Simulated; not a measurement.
A trial cell of KNbO2, before relaxation:

```cif
data_structure
_symmetry_space_group_name_H-M 'P-6m2'
_symmetry_Int_Tables_number 187
_cell_length_a 4.6306
_cell_length_b 4.6306
_cell_length_c 3.9730
_cell_angle_alpha 90.000
_cell_angle_beta 90.000
_cell_angle_gamma 120.000
_cell_volume 73.78
loop_
_atom_site_label
_atom_site_type_symbol
_atom_site_symmetry_multiplicity
_atom_site_Wyckoff_symbol
_atom_site_fract_x
_atom_site_fract_y
_atom_site_fract_z
_atom_site_occupancy
K1 K 1 a 0.00000 0.00000 0.00000 1
Nb1 Nb 1 e 0.66667 0.33333 0.00000 1
O1 O 1 c 0.33333 0.66667 0.00000 1
O2 O 1 d 0.33333 0.66667 0.50000 1
```

Level of theory: DFT PBE, scalar-relativistic, plane waves, PAW. Cutoff 420 eV, Gaussian smearing, Γ-centred meshes. Cell and atoms relax first on a coarse mesh and then on a finer one. In between, the cell is made exact in the group found at 0.06 Å. In metals the finer mesh still leaves noise of several meV/atom or more. The steps can't lower the symmetry of their start. Collinear spin is switched on along the way, since trial moments persisted in a coarse test.

A guess keeps its type if space group and coordination stay and the shape of the cell changes little (axis ratios within about 15 %, angles within 6°); the volume may change.

Problem. Does this structure survive the relaxation?

Solution. It keeps its type. The symmetry stays P-6m2 (No. 187). The volume per atom shrinks by 8.3 %, from 18.4 to 16.9 Å³. The shortest distance goes from 1.99 Å (O–O) to 1.98 Å (O–O). The ratio c/a of the conventional cell changes by a factor of 1.04. Counting neighbours within 15 % of an atom's shortest distance, the start has K 6, Nb 6, O 2 and the end K 6, Nb 6, O 2.

The last run used collinear spin, a 12×12×12 mesh for its 4-atom cell and Gaussian smearing of 0.10 eV. Another magnetic order may lie lower. Symmetry constrained the relaxation, so the result can be a saddle point. Another cell of KNbO2 relaxed alike but without spin, in P-4m2, lies 2.98 eV/atom lower, so this cell isn't the stable form at this level.

Wall times with 4 atoms in the input, where recorded: PBE single point, 5.2 s; PBE cell relaxation (3 runs), 25 s to 1.9 min each. They ran on one thread of Intel Xeon 6975P-C (Granite Rapids). Launch command: `dft run input.yaml --threads 1 --pin off --max-ram 2560MiB --backend cpu --events-out ev --progress --plain --runs-dir out`. This isn't a like-for-like benchmark. The hosts were shared with other jobs. The program was a development build.
